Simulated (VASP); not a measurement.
# AlCu (I-4m2) in VASP: further runs

One crystal, AlCu, is run at these levels: PBE; tasks: single point.

Program: VASP 6.6.1. These are calculated values, not measurements. Logs are shortened: lines on timing, memory, paths and dates and some standing lists are left out, and cuts for length are marked.

### Step 1. The cell of the first run

The structure is tetragonal, space group I-4m2 (No. 119). The conventional cell has a = 3.064 Å, b = 3.064 Å, c = 4.514 Å, α = 90.00°, β = 90.00°, γ = 90.00°. Around Al (site symmetry -4m2) lie 4 Cu at 1.90 Å. Cu (site symmetry -4m2) has 4 Al at 1.90 Å as nearest neighbours.

The cell was built by a generator and needn't be a form met in nature.

### Step 2. Single point, PBE, 10.59 Å³/atom (strain = -0.04)

INCAR

```
PREC     = Accurate       # precision mode
ENCUT    = 520            # plane-wave cutoff, eV
EDIFF    = 1E-6           # SCF threshold, eV
ISMEAR   = -1             # smearing method
SIGMA    = 0.05           # smearing width, eV
LREAL    = False          # projectors in reciprocal space
LASPH    = True           # aspherical terms in the spheres
NELM     = 100            # most SCF steps
ALGO     = Normal         # electronic algorithm
ISIF     = 2              # what is computed and relaxed
LWAVE    = False          # write WAVECAR
LCHARG   = True           # write CHGCAR
GGA      = PE             # functional
LELF     = True           # ELF
LVHAR    = True         
NBANDS   = 14             # bands
```

KPOINTS

```
regular mesh
0
Gamma
  10 10 10
```

POSCAR

```
AlCu
1.0
    0.0000000000      2.1664965888      2.2567672800
    2.1664965888      0.0000000000      2.2567672800
    2.1664965888      2.1664965888      0.0000000000
Al Cu
1 1
Direct
    0.7500000000      0.7500000000      0.7500000000
    0.0000000000      0.0000000000      0.0000000000
```

Potentials or basis: VASP PAW PBE potentials, release 64 (Al, Cu).

Command:

```bash
cat potpaw_PBE.64/Al/POTCAR potpaw_PBE.64/Cu/POTCAR > POTCAR
mpirun -np 1 vasp_std > vasp.out
```

OUTCAR:

```text
PREC = Accurate
   ENCUT = 520
   EDIFF = 1E-6
   ISMEAR = -1
   LREAL = False
   LASPH = True
   NELM = 100
   ISIF = 2
   GGA = PE

 ion  position               nearest neighbor table
   1  0.750  0.750  0.750-   2 1.90   2 1.90   2 1.90   2 1.90
   2  0.000  0.000  0.000-   1 1.90   1 1.90   1 1.90   1 1.90

  LATTYP: Found a body centered tetragonal cell.
 ALAT       =     3.0638888587
 C/A-ratio  =     1.4731391275

  Lattice vectors:

 A1 = (  -2.1664965888,   0.0000000000,   2.2567672800)
 A2 = (   2.1664965888,   0.0000000000,   2.2567672800)
 A3 = (   0.0000000000,   2.1664965888,  -2.2567672800)

Analysis of symmetry for initial positions (statically):
=====================================================================
 Subroutine PRICEL returns:
 Original cell was already a primitive cell.

 Routine SETGRP: Setting up the symmetry group for a
 body centered tetragonal supercell.

 Subroutine GETGRP returns: Found  8 space group operations
 (whereof  8 operations were pure point group operations)
 out of a pool of 16 trial point group operations.

The static configuration has the point symmetry D_2d.

Analysis of symmetry for dynamics (positions and initial velocities):
=====================================================================
 Subroutine PRICEL returns:
 Original cell was already a primitive cell.

 Routine SETGRP: Setting up the symmetry group for a
 body centered tetragonal supercell.

 Subroutine GETGRP returns: Found  8 space group operations
 (whereof  8 operations were pure point group operations)
 out of a pool of 16 trial point group operations.

The dynamic configuration has the point symmetry D_2d.

 Subroutine INISYM returns: Found  8 space group operations
 (whereof  8 operations are pure point group operations),
 and found     1 'primitive' translations

----------------------------------------------------------------------------------------

                                     Primitive cell

  volume of cell :      21.1852

  direct lattice vectors                    reciprocal lattice vectors
     0.000000000  2.166496589  2.256767280    -0.230787347  0.230787347  0.221555853
     2.166496589  0.000000000  2.256767280     0.230787347 -0.230787347  0.221555853
     2.166496589  2.166496589  0.000000000     0.230787347  0.230787347 -0.221555853

  length of vectors
     3.128371146  3.128371146  3.063888859     0.394477623  0.394477623  0.394477623

  position of ions in fractional coordinates (direct lattice)
     0.750000000  0.750000000  0.750000000
     0.000000000  0.000000000  0.000000000

  ion indices of the primitive-cell ions
   primitive index   ion index
[... 87 lines left out ...]
   EMIN   =  10.00;   EMAX   =-10.00  energy-range for DOS
   EFERMI =   0.00;   METHOD = LEGACY
   ISMEAR =    -1;   SIGMA  =   0.05  broadening in eV -4-tet -1-fermi 0-gaus
   EFERMI_NEDOS =   21; number of points for ismear=-14 and -15
   IALGO  =     38    algorithm
   IMIX   =      4    mixing-type and parameters
     AMIX     =   0.40;   BMIX     =  1.00
     AMIX_MAG =   1.60;   BMIX_MAG =  1.00
  volume/ion in A,a.u.               =      10.59        71.48
  Fermi-wavevector in a.u.,A,eV,Ry     =   1.425957  2.694669 27.665471  2.033355
  Thomas-Fermi vector in A             =   2.546286
   LORBIT       =      0    0 simple, 1 ext, 2 COOP (PROOUT), +10 PAW based schemes
   GGA     = PE    functional components
   LHFCALC =     F    Hartree Fock is set to
   AEXX    =    0.0000 exact exchange contribution
   IVDW    =     0    specifies the selected vdW correction
   LEPSILON=     F    determine dielectric tensor
   LRPA    =     F    only Hartree local field effects (RPA)
 non-spin polarized calculation
  energy-cutoff  :      520.00
  volume of cell :       21.19
 maximum number of plane-waves:       580
   NGX = 11   NGY = 11   NGZ = 11

 number of electron      13.9999989 magnetization

 Free energy of the ion-electron system (eV)
  ---------------------------------------------------
  ext. energy  EPLUGINS =         0.00000000
  ---------------------------------------------------
  free energy    TOTEN  =        -0.67010551 eV

  energy without entropy =       -0.66520605  energy(sigma->0) =       -0.66765578

 E-fermi :  11.8041     XC(G=0): -12.4445

 val. band max:       11.7824412799   @ k =  -0.1000   0.5000   0.4000
 cond. band min:      11.8120235779   @ k =   0.4000   0.2000   0.1000
 fundamental gap:      0.0295822980
 Fermi energy:        11.8041149866

 k-point     1 :       0.0000    0.0000    0.0000
  band No.  band energies     occupation
      1      -0.9505      2.00000
      2       4.9730      2.00000
      3       5.0043      2.00000
      4       5.0043      2.00000
      5       5.5462      2.00000
      6       5.7259      2.00000
      7      19.3347      0.00000
      8      19.5989      0.00000
      9      19.5989      0.00000
     10      22.5899      0.00000
     11      22.6299      0.00000
     12      22.6299      0.00000
     13      26.5759      0.00000
     14      27.5348      0.00000
[... 377 lines left out ...]
      1       2.5168      2.00000
      2       4.5498      2.00000
      3       5.0525      2.00000
      4       5.5647      2.00000
      5       5.7467      2.00000
      6       5.9944      2.00000
      7      11.9764      0.06177
      8      13.2032      0.00000
      9      14.3935      0.00000
     10      18.1392      0.00000
     11      20.8280      0.00000
     12      28.2118      0.00000
     13      29.7855      0.00000
     14      31.0062      0.00000

 [... further k-points ...]

------------------------ aborting loop because EDIFF is reached ----------------------------------------

  FORCE on cell =-STRESS in cart. coord.  units (eV):
  Direction    XX          YY          ZZ          XY          YZ          ZX
  --------------------------------------------------------------------------------------
  -------------------------------------------------------------------------------------
  Total       19.4716079     19.4716079     21.2963648      0.0000000      0.0000000      0.0000000
  in kB     1472.5824030   1472.5824030   1610.5835822      0.0000000      0.0000000      0.0000000
  external PRESSURE =    1518.5827961 kB  Pullay stress =       0.0000000 kB

 VOLUME and BASIS-vectors are now :
 -----------------------------------------------------------------------------
  energy-cutoff  :      520.00
  volume of cell :       21.19
      direct lattice vectors                 reciprocal lattice vectors
     0.000000000  2.166496589  2.256767280    -0.230787347  0.230787347  0.221555853
     2.166496589  0.000000000  2.256767280     0.230787347 -0.230787347  0.221555853
     2.166496589  2.166496589  0.000000000     0.230787347  0.230787347 -0.221555853

 POSITION                                       TOTAL-FORCE (eV/Angst)
 -----------------------------------------------------------------------------------
      3.24974      3.24974      3.38515         0.000000     -0.000000      0.000000
      0.00000      0.00000      0.00000        -0.000000      0.000000     -0.000000
 -----------------------------------------------------------------------------------
    total drift:                                0.000002      0.000002     -0.000014

  FREE ENERGIE OF THE ION-ELECTRON SYSTEM (eV)
  ---------------------------------------------------
  free  energy   TOTEN  =        -0.6701055143 eV

  energy  without entropy=       -0.6652060522  energy(sigma->0) =       -0.66765578
```

It took 12 s on 1 thread of Intel Xeon 6975P-C (Granite Rapids), shared host; peak memory 0.16 GiB.

What came out:

| Item | Value |
| --- | --- |
| Free energy | -0.6701 eV |
| Pressure | 151.9 GPa |
| Band gap on the k mesh | none (metal or under the smearing width) |

Caveat: the cell as given lies far from equilibrium.

### Step 3. Single point, PBE, 11.04 Å³/atom (strain = -0.02)

INCAR is that of step 2.

KPOINTS is that of step 2.

POSCAR

```
AlCu
1.0
    0.0000000000      2.2116319344      2.2567672800
    2.2116319344      0.0000000000      2.2567672800
    2.2116319344      2.2116319344      0.0000000000
Al Cu
1 1
Direct
    0.7500000000      0.7500000000      0.7500000000
    0.0000000000      0.0000000000      0.0000000000
```

Potentials or basis: VASP PAW PBE potentials, release 64 (Al, Cu).

Command:

```bash
cat potpaw_PBE.64/Al/POTCAR potpaw_PBE.64/Cu/POTCAR > POTCAR
mpirun -np 1 vasp_std > vasp.out
```

It took 11 s on 1 thread of Intel Xeon 6975P-C (Granite Rapids), shared host; peak memory 0.16 GiB.

It converged, with:

* Free energy: -1.4413 eV
* Pressure: 132.1 GPa
* Band gap on the k mesh: none (metal or under the smearing width)

Caveat: the cell as given lies far from equilibrium.
